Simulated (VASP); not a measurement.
Wanted: the native input for a VASP 6.6.1 run.

```
Task                   : single point
Functional             : PBE
Potentials or basis    : VASP PAW PBE potentials, release 64 (Re)
Cutoff                 : 230 eV
k mesh                 : 19 × 19 × 9
Occupations            : methfessel-paxton, width 0.1 eV
Spin                   : no spin polarisation
Dipole correction      : no
Further INCAR settings : ALGO = Fast; EDIFF = 1e-06; NBANDS = 22
```

The structure of Re (an interface model) lies in POSCAR:

```
Re                                      
1.0
    2.7712940700      0.0000000000      0.0000000000
   -1.3856470400      2.4000110500      0.0000000000
    0.0000000000      0.0000000000      8.9329751286
  Re            
     4
Direct
     0.0000000000000000    0.0000000000000000    0.0000000000000000
     0.3333330000000032    0.6666669999999968    0.2500000000000000
     0.6666669999999968    0.3333330000000032    0.5000000000000000
     0.3333330000000032    0.6666669999999968    0.7500000000000000
```

The cell was built by a generator and needn't be a form met in nature.

One way to write it, as run:

INCAR

```
  PREC = Accurate
  ENCUT = 230
  EDIFF = 1E-6
  ISMEAR = 1
  SIGMA = 0.1
  LREAL = False
  LASPH = True
  NELM = 100
  ALGO = Fast
  ISIF = 2
  LWAVE = False
  LCHARG = False
  GGA = PE
  NBANDS = 22
  KPAR = 2
```

KPOINTS

```
Automatic mesh
0
Gamma
  19 19 9
```

Potentials or basis: VASP PAW PBE potentials, release 64 (Re).

Command:

```sh
$ cat potpaw_PBE.64/Re/POTCAR > POTCAR
$ mpirun -np 2 vasp_std > vasp.out
```

It gave:

The band gap on the k mesh is none (metal or under the smearing width).

Wall time 46 s on 2 MPI ranks on AMD EPYC 9R14 (Zen 4), on a shared host, peak memory 0.14 GiB a rank.
